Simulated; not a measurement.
Relaxed sheet of BeTe (a trial structure of the honeycomb type), cell area A = 13.917 Å²:

```
CELL_PARAMETERS angstrom
4.00867 0.00000 0.00000
-2.00434 3.47161 0.00000
0.00000 0.00000 28.00000
ATOMIC_POSITIONS crystal
Be 0.33333 0.66667 0.50001
Te 0.66667 0.33333 0.49999
```

These are results of DFT PBE+D3(BJ), scalar-relativistic, plane waves, PAW, not measurements. Plane waves to 420 eV, a k mesh through Γ of 9×9×1 on the computed 2-atom cell and Gaussian smearing (0.02 eV); no spin polarisation. The sheet is isolated along c (Coulomb cut-off).

Under biaxial strain, atoms relaxed, stress positive in compression; ΔE is the free energy at this smearing, of which the stress is the derivative:

```csv
strain (%),σxx (N/m),σyy (N/m),ΔE (meV/cell),thickness (Å)
-2,1.718,1.718,28.30,0.000
+2,-1.396,-1.396,25.57,0.000
```

Question: Which in-plane elastic constants follow from the stresses?

Answer: With εxx = εyy = ε the tension along x is (C11 + C12)ε. The central difference gives C11 + C12 = (1.718 − (-1.396))/0.04 = 77.8 N/m and C22 + C12 = 77.8 N/m. The layer modulus for a change of area, (C11 + C22 + 2C12)/4, is 38.9 N/m.

Question: Do the energies agree?

Answer: The second difference [ΔE(−ε) + ΔE(+ε)]/(A·ε²) = (28.30 + 25.57) meV/(13.917 Å² × 0.0004) × 16.02 N/m per eV/Å² = 155.0 N/m should equal C11 + C22 + 2C12 = 155.7 N/m; they differ by 0.4 %, so the two routes agree. The stress in compression and in tension differ in size because of the third-order constants.

Question: The gap on the k mesh is 3.041 eV at −2 %, 3.053 eV unstrained and 3.056 eV at +2 %. What is its slope?

Answer: On the stretched side 2 meV a percent, on the compressed side 6 meV a percent.

Wall times with 2 atoms in the input, where recorded: PBE+D3(BJ) relaxation (5 runs), 17 to 21 s each; PBE+D3(BJ) cell relaxation, 63 s. They ran on one thread (processor not recorded). The times give a sense of scale, and aren't a controlled comparison. The program was a development build.
